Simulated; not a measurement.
All numbers below come from DFT PBE, scalar-relativistic, plane waves, PAW. Settings: cutoff 420 eV, Γ-centred meshes spaced at most about 0.3 Å⁻¹, and about 0.25 Å⁻¹ or finer for metals (2π included), Gaussian smearing. No spin polarisation in the final relaxations.

Temperature and zero-point effects are left out.

Compare these two cells of Al2VN3, each relaxed at this level.

A.

```yaml
crystal:
  lattice:
    - [4.96538, 0.00000, 0.00000]
    - [0.00000, 2.84943, 0.00000]
    - [-0.08636, 0.00000, 7.24552]
  atoms:
    - { symbol: Al, position: [0.08498, 0.75000, 0.34082] }
    - { symbol: Al, position: [0.57753, 0.25000, 0.33325] }
    - { symbol: Al, position: [0.91502, 0.25000, 0.65918] }
    - { symbol: Al, position: [0.42247, 0.75000, 0.66675] }
    - { symbol: V, position: [0.22016, 0.25000, 0.00223] }
    - { symbol: V, position: [0.77984, 0.75000, 0.99777] }
    - { symbol: N, position: [0.08848, 0.75000, 0.81451] }
    - { symbol: N, position: [0.58824, 0.25000, 0.82682] }
    - { symbol: N, position: [0.91152, 0.25000, 0.18549] }
    - { symbol: N, position: [0.41176, 0.75000, 0.17318] }
    - { symbol: N, position: [0.25199, 0.25000, 0.50003] }
    - { symbol: N, position: [0.74801, 0.75000, 0.49997] }
```

B.

```yaml
crystal:
  lattice:
    - [2.85811, 0.00000, 0.00000]
    - [-1.42906, 2.47520, 0.00000]
    - [0.00000, 0.00000, 7.22779]
  atoms:
    - { symbol: Al, position: [0.33333, 0.66667, 0.33678] }
    - { symbol: Al, position: [0.66667, 0.33333, 0.66322] }
    - { symbol: V, position: [0.00000, 0.00000, 0.00000] }
    - { symbol: N, position: [0.33333, 0.66667, 0.82095] }
    - { symbol: N, position: [0.66667, 0.33333, 0.17905] }
    - { symbol: N, position: [0.00000, 0.00000, 0.50000] }
```

Question: Which is lower in energy, and by how much?

Answer: A is lower, by 8 meV/atom. The two are nearly one structure: a small distortion parts them. A has Al and V ordered on rock salt sites, space group P2_1/m (No. 11), 8.5 Å³/atom and no gap on its mesh; B has Al and V ordered on rock salt sites, space group P-3m1 (No. 164), 8.5 Å³/atom and no gap. In A, around Al on its first site lie 6 N at 2.00–2.04 Å, 9 Al at 2.83–2.89 Å and 3 V at 2.90–2.92 Å; V is surrounded by 5 N at 2.04–2.11 Å, 1 N at 2.24 Å, 2 V at 2.61 Å, 2 V at 2.85 Å and 6 Al at 2.90–3.00 Å; N on its first site is surrounded by 3 Al at 1.98–2.00 Å and 3 V at 2.04–2.07 Å; 3 more sites not described. In B, Al has 6 N at 2.01–2.03 Å, 9 Al at 2.86–2.88 Å and 3 V at 2.94 Å; around V lie 6 N at 2.10 Å, 6 V at 2.86 Å and 6 Al at 2.94 Å; around N on a site of symmetry 3m lie 3 Al at 2.01 Å and 3 V at 2.10 Å; 1 more site not described. Both come from invented guesses. A third cell relaxed alike, in R3m, lies 55 meV/atom below the lower of the two.

The k mesh leaves some 4 meV/atom of noise in the energy of each metallic cell. The zero gap of P2_1/m may come from the functional, which often closes small gaps, or the cell may be a true semimetal. Trial moments died out on the coarse mesh in P2_1/m and P-3m1; another magnetic start might hold. Cells relaxed within their symmetry can be saddle points. The P2_1/m cell of Al2VN3 came from shaking the P-3m1 one.

Cost: 7 of the runs behind this (inputs of 6 to 12 atoms; 1 unconverged or failed) lasted 7.7 s to 5.9 min of wall time each (median 63 s), on one thread of Intel Xeon Platinum 8259CL (Skylake/Cascade Lake). Of these: PBE single point (3 runs), 7.7 to 80 s each; PBE cell relaxation (3 runs), 63 s to 5.9 min each. Launch command: `dft run input.yaml --threads 1 --pin off --max-ram 2560MiB --backend cpu --events-out ev --progress --plain --runs-dir out`. The times give a sense of scale, and aren't a controlled comparison. The hosts were shared, so the times are rough. The program was a development build.
